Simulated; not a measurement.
CuI in the NiAs structure, relaxed with r2SCAN, was run in a plane-wave code under altered settings. All numbers are computed, without spin polarisation but where a row says otherwise.

```yaml
crystal:
  lattice:
    - [4.14734, 0.00000, 0.00000]
    - [-2.07367, 3.59170, 0.00000]
    - [0.00000, 0.00000, 6.33636]
  atoms:
    - { symbol: Cu, position: [0.00000, 0.00000, 0.00000] }
    - { symbol: Cu, position: [0.00000, 0.00000, 0.50000] }
    - { symbol: I, position: [0.33333, 0.66667, 0.25000] }
    - { symbol: I, position: [0.66667, 0.33333, 0.75000] }
```

The base run's other keys:
```yaml
kpoints:
  mp_grid: { grid: [6, 6, 2] }
hamiltonian:
  xc: hse06
scf:
  occupations: { method: fixed }
  n_extra_bands: 5
```

It takes 22 iterations with 1791 plane waves at 420 eV and 14 k points, and leaves a mean stress of +1.02 GPa. The gap over this mesh is 1.916 eV. It ran on 4 threads of Arm Neoverse N1 (shared host).

Outcomes, with energy and stress as changes against the base:
```
                              setting    outcome  ΔF (meV/atom)  Δ mean stress (GPa)  gap on the mesh (eV)  iterations  wall time
PBE hybrid, exx coeff 1.5, unscreened    refused              –                    –                     –           –     0.03 s
                scf.mixing.beta: -0.3    refused              –                    –                     –           –     0.02 s
                   scf.mixing.ndim: 2  converged            0.0                  0.0                 1.916          27       52 s
```
A dash marks a value that wasn't obtained or can't be compared. Stress is positive in compression. The base took 51 s. The base's mesh is coarse for a hybrid, so its own values aren't converged.

- PBE hybrid, exx coeff 1.5, unscreened. It is rejected at once. Error: invalid value for `hamiltonian.xc.exx.coeff`: must be finite and in (0, 1]; got 1.5
- scf.mixing.beta: -0.3. The input is refused before any iteration. Error: invalid value for `scf.mixing.beta`: must be finite and in (0, 1]; got -0.3

Within 1 meV an atom, 0.1 GPa and 0.005 eV of the base stay: scf.mixing.ndim: 2.

No spin-orbit coupling is included; it can move band edges with weight on the heavy atoms by tenths of an eV.

The program warns that its thresholds are loose for a hybrid's stress.

The meshes of the hybrids are coarse, so their gaps aren't converged to the digits shown.
